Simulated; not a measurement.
Level of theory: DFT PBE, scalar-relativistic, plane waves, PAW. Cutoff 420 eV, Γ-centred meshes of about 0.25 Å⁻¹ or finer for metals and 0.3 Å⁻¹ for insulators (2π included), Gaussian smearing. No spin polarisation.

Relaxed forms of Be₂CdSe₃:

Cell 1.

Space group P3m1 (No. 156). a = 3.864 Å, b = 3.864 Å, c = 9.770 Å, α = 90.00°, β = 90.00°, γ = 120.00°
| atom | site | symmetry | x | y | z |
| --- | --- | --- | --- | --- | --- |
| Be | 1b | 3m. | 0.3333 | 0.6667 | 0.3515 |
| Be | 1c | 3m. | 0.6667 | 0.3333 | 0.6509 |
| Cd | 1a | 3m. | 0.0000 | 0.0000 | 0.0111 |
| Se | 1c | 3m. | 0.6667 | 0.3333 | 0.8766 |
| Se | 1a | 3m. | 0.0000 | 0.0000 | 0.2804 |
| Se | 1b | 3m. | 0.3333 | 0.6667 | 0.5794 |

Cell 2.

Space group Imm2 (No. 44). a = 3.829 Å, b = 11.623 Å, c = 5.587 Å, α = 90.00°, β = 90.00°, γ = 90.00°
| atom | site | symmetry | x | y | z |
| --- | --- | --- | --- | --- | --- |
| Be | 4d | m.. | 0.0000 | 0.3282 | 0.0011 |
| Cd | 2a | mm2 | 0.0000 | 0.0000 | 0.0080 |
| Se | 2b | mm2 | 0.5000 | 0.0000 | 0.6819 |
| Se | 4d | m.. | 0.0000 | 0.1879 | 0.2789 |

Cell 3.

Space group Cmc2_1 (No. 36). a = 11.644 Å, b = 6.734 Å, c = 6.324 Å, α = 90.00°, β = 90.00°, γ = 90.00°
```
atom  site  symmetry       x       y       z
  Be    8b         1  0.3273  0.8414  0.4930
  Cd    4a       m.. 0.5000  0.6768  0.9964
  Se    8b         1  0.6904  0.8538  0.1352
  Se    4a       m.. 0.5000  0.2870  0.0771
```

Their energies and Kohn–Sham gaps, in order of energy:

```
row  ΔE (meV/atom)  gap on mesh (eV)
  a              0              2.35
  b             16              2.00
  c             86              1.44
```

Problem. Which row belongs to which cell?

Solution. Row a is cell 3, row b is cell 2, row c is cell 1. Counting Se atoms around Be and Cd (those within 1.25 times the shortest such distance or 1.15 times the sum of covalent radii, 1.27 where that leaves under three): cell 1 (P3m1, 21.1 Å³/atom) has Be 4, Cd 4; cell 2 (Imm2, 20.7 Å³/atom) has Be 4, Cd 4; cell 3 (Cmc2_1, 20.7 Å³/atom) has Be 4, Cd 4.

Gaps are read on each cell's k mesh and can be smaller between its points; Kohn–Sham gaps at this level usually fall short of measured ones. With atoms moved at random, cell 3 came back. Cell 1 and cell 2 had no clear such test and can be saddle points.

Run times: 3 of the runs behind this (PBE cell relaxation; inputs of 6 to 12 atoms) took 3.4 to 8.3 min of wall time each, on one thread of Arm Neoverse V1. Launch command: `dft run input.yaml --threads 1 --pin off --max-ram 2560MiB --backend cpu --events-out ev --progress --plain --runs-dir out`. The hosts were shared, and the program was a development build.
